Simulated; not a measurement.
## ThS in the CsCl-type structure

Computed with an electronic-structure code (plane waves, PAW, 420 eV cutoff): PBE, scalar-relativistic, no spin polarisation, 10×10×10 k-mesh, Gaussian smearing of 0.05 eV; PAW files: the program's generated set soft_2.

```xyz
2
Lattice="3.5352 0.0000 0.0000 0.0000 3.5352 0.0000 0.0000 0.0000 3.5352" Properties=species:S:1:pos:R:3 pbc="T T T"
Th    0.0000    0.0000    0.0000
S     1.7676    1.7676    1.7676
```

This is a trial structure; measured cells of the compound in the Crystallography Open Database are in space group Fm-3m (rock salt).

The cell is relaxed to zero pressure at this level.

Path: Γ–X–M–Γ–R–X | R–M, with Γ = (0.000, 0.000, 0.000), X = (0.000, 0.500, 0.000), M = (0.500, 0.500, 0.000), R = (0.500, 0.500, 0.500) in reciprocal vectors of the calculation's cell.

Task: Is it a metal or an insulator, and if it has a gap, where are the band edges on this path?

Result: A metal: bands cross the Fermi level.

Bands as a text map, energy in eV from the Fermi level (dashes), each leg drawn with the same width:
```
  3.57 |     *   * *      *       *      *     * *   
  3.21 |   *       **  *  *     *     ***         *  
  2.86 |*****     * *** **********     * *      *  **
  2.50 |  ******************* *  **     ****    *****
  2.14 |***      ******** ****************  *********
  1.79 |  ****      *  ****** * **     **       **   
  1.43 |************    *********  ****************  
  1.07 |* **  ************* ***** *   * ****   *  ***
  0.71 |    **    **** **  *     **    * *         * 
  0.36 |     *   *    *  **      *     * *      *   *
  0.00 |----*-***--------*--------------*-**---------
 -0.36 |                  *     *                    
 -0.71 |          **     *               *       *   
 -1.07 |   *     *      *                 *          
 -1.43 |      ***   *  *  **   *           *      *  
 -1.79 |  *  *       **                            **
 -2.14 |    *              ** *                      
 -2.50 |****                **                       
 -2.86 |                                             
 -3.21 |**                   *                       
 -3.57 | ***        *****  ** *                    **
 -3.93 |    **    **     **** *         ***          
 -4.29 |      ****       **    *           *      *  
 -4.64 |  *       *******        *     *  *        **
 -5.00 |             * *   *   **        *       **  
 -5.36 |   *        *             *                  
 -5.71 |           *    * *      *    * *       **   
 -6.07 |    *            *             **       *    
        Γ      X      M      Γ      R      XR       M
```

A formal count (Th⁴⁺, S²⁻) leaves 2 electrons a formula unit beyond the anions' closed shells. They go into the bands above the anion p states, which fits the metal found.

For elements this heavy, spin–orbit coupling would shift levels and gaps; it isn't included here.

Cost: the PBE single point behind this (2 atoms in its input) took 26 s of wall time on 2 threads (processor not recorded). The command was `dft run input.yaml --threads 2 --pin off --max-ram 2662MiB --backend cpu --events-out ev --progress --plain --runs-dir out`. The program was a development build.
